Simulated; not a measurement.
## Interstitial atoms, started in the widest void of β-Si3N4 (first site at 0.068, 0.075, 0.448 in fractions of the cell)

Calculated with an electronic-structure code (density functional theory, PAW, plane waves); no spin–orbit coupling unless a column names it. One impurity in a supercell of 43 atoms, the single k point (¼, ¼, ¼) without its symmetry partners; each charge state relaxed with PBEsol, HSE06 on those atoms; monopole and alignment terms included (assumed dielectric constant 8). Levels count from the host's valence top; its HSE06 gap is 5.76 eV. The valence top and gap of the host come from its small cell on a dense mesh, with the band extrema sought between the mesh points, lined up by the mean potential. Formation energies are for the neutral cell against the elements.

| impurity | charges by HSE06 | PBEsol levels (eV) | HSE06 levels (eV) | HSE06 formation energy, q = 0 (eV) |
| --- | --- | --- | --- | --- |
| F | 0, −1 | (+1/0) -0.56*; (0/−1) 0.11* | (0/−1) 0.85 | 0.36 |
| Mg | +2, +1, 0, −1 | (+2/+1) 2.89; (+1/0) 3.02; (0/−1) 3.56 | (+2/+1) 3.93; (+1/0) 4.15; (0/−1) 4.63 | 5.05 |
| Na | +1, 0, −1 | (+1/−1) 3.78 | (+1/−1) 4.85 | 2.92 |
| O | 0, −1, −2 | (+1/0) -0.45*; (0/−2) 1.74 | ? | ? |
| Zn | +2, +1 | (+2/+1) 1.21; (+1/0) 1.88; (0/−1) 4.62 | (+2/+1) 2.20 | – |

The PBEsol gap is 4.19 eV. * one of the states holds its charge in a band of the host.

Estimate what HSE06 gives for O.

In the rows shown HSE06 puts a level 1.00 eV above PBEsol on average (from 0.74 to 1.12). The runs gave: levels (0/−2) 2.71 eV; formation energy 1.84 eV.

Marked levels aside, and among the charges listed, which impurities put an HSE06 level deep in the gap, over 0.25 eV from both edges?

F (0/−1) at 0.85 eV, Mg (+2/+1) at 3.93 eV, Mg (+1/0) at 4.15 eV, Mg (0/−1) at 4.63 eV, Na (+1/−1) at 4.85 eV, O (0/−2) at 2.71 eV, Zn (+2/+1) at 2.20 eV. A missing neighbouring charge can remove a level.

Which neutral impurity costs least, and which most, against the elements?

F least (0.36 eV), Mg most (5.05 eV). Growth conditions shift each value by chemical potentials that competing compounds bound.

Levels near an edge or beyond it may be shallow or unbound states, which a cell of this size at one k point can't place; PBEsol levels can also lie there because its gap is too small. HSE06 on PBEsol atoms lacks the distortion that can trap a hole or an electron here. States run without spin whose shell looked open are left out.

The interstitials divide by electronegativity. F and O take up electrons to complete their p shells and are negative over much of the gap, whereas Na and Mg give up their s electrons and stay positive until the Fermi level is high. Electrons should therefore pass from Na or Mg to F or O when both are present, so that they compensate each other. Zn has the same valence s² configuration as Mg, yet its (+2/+1) level is far lower, at 2.20 eV against 3.93 eV, because the filled d shell screens the nuclear charge poorly and the s electrons are bound more tightly.

Na and O each change charge by two electrons at once, so the intermediate state is never the most stable of those computed. Relaxation thus outweighs the repulsion between the added electrons; for O this probably means that a bond to a host atom breaks as the oxide ion forms. The results don't show whether these atoms prefer interstitial to substitutional sites, where O replacing N would be expected to act as a donor instead.

Timing: 62 of the runs behind this took 0.2 s to 2 min of wall time each (median 13 s), on 2 to 8 threads of AMD EPYC 7R13 or Arm Neoverse V2 (where recorded), plus one NVIDIA GB200 or GB300 or H100 GPU for 22 of the runs. Of these: PBEsol single point (9 runs), 0.2 to 6.9 s each on 7 to 8 threads, plus one NVIDIA GB300 GPU for 5 of the runs; PBEsol relaxation (15 runs, 43 atoms), 5 s to 2 min each on 7 to 8 threads, plus one NVIDIA GB200 or GB300 GPU for 5 of the runs; HSE06 single point (22 runs), 3.9 to 84 s each on 2 to 8 threads, plus one NVIDIA GB200 or GB300 or H100 GPU for 9 of the runs. Launch command of the longest: `dft run in.yaml --threads 7 --pin off --max-ram 13300MiB --runs-dir r --events-out ev --progress --plain`. The times give a sense of scale, and aren't a controlled comparison. Some machines were shared, so the times are rough. The program was a development build.
